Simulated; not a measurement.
## Structures of Na3V: which is lowest?

Plane-wave DFT with scalar-relativistic PAW potentials, cutoff 420 eV, Γ-centred meshes chosen by cell and gap, Gaussian smearing with energies taken to zero width. Every cell was relaxed (cell and atoms) in a run of its own, within the symmetry of its start. Functional: PBE.

Relaxed structures (starts from databases or built by putting these elements on another compound's sites):
A. P6_3/mmc, 8 atoms in the computed cell, a = 5.519 Å, c = 9.867 Å; sites (symmetry × multiplicity) Na -6m2 × 2 + 3m. × 4, V -6m2 × 2; start: built
B. P6/mmm, 4 atoms in the computed cell, a = 5.714 Å, c = 6.127 Å; sites (symmetry × multiplicity) Na -6m2 × 2 + 6/mmm × 1, V 6/mmm × 1; start: built

Question: Rank them by energy. Could pressure change the order?

Answer:
```tsv
structure	group	E − E(lowest) (meV/atom)	V (Å³/atom)	gap on mesh (eV)
A	P6_3/mmc	0.0	32.54	0.00
B	P6/mmm	182	43.31	0.00
```

A is lowest, 182 meV/atom under B. The lowest is also the densest of these, so pressure wouldn't bring one of the others in at first order. Other structures may lie lower than all of these, and vibrations aren't counted.

Magnetic cells started from one order each; another order can shift an energy by tens of meV per atom.

Run times: of two timed runs behind this (PBE cell relaxation; inputs of 4 to 8 atoms), the shorter took 2.9 min of wall time and the longer 7.3 min, on one thread of Arm Neoverse V1 or Intel Xeon Platinum 8488C (Sapphire Rapids). The hosts were shared, so the times are rough. The program was a development build.
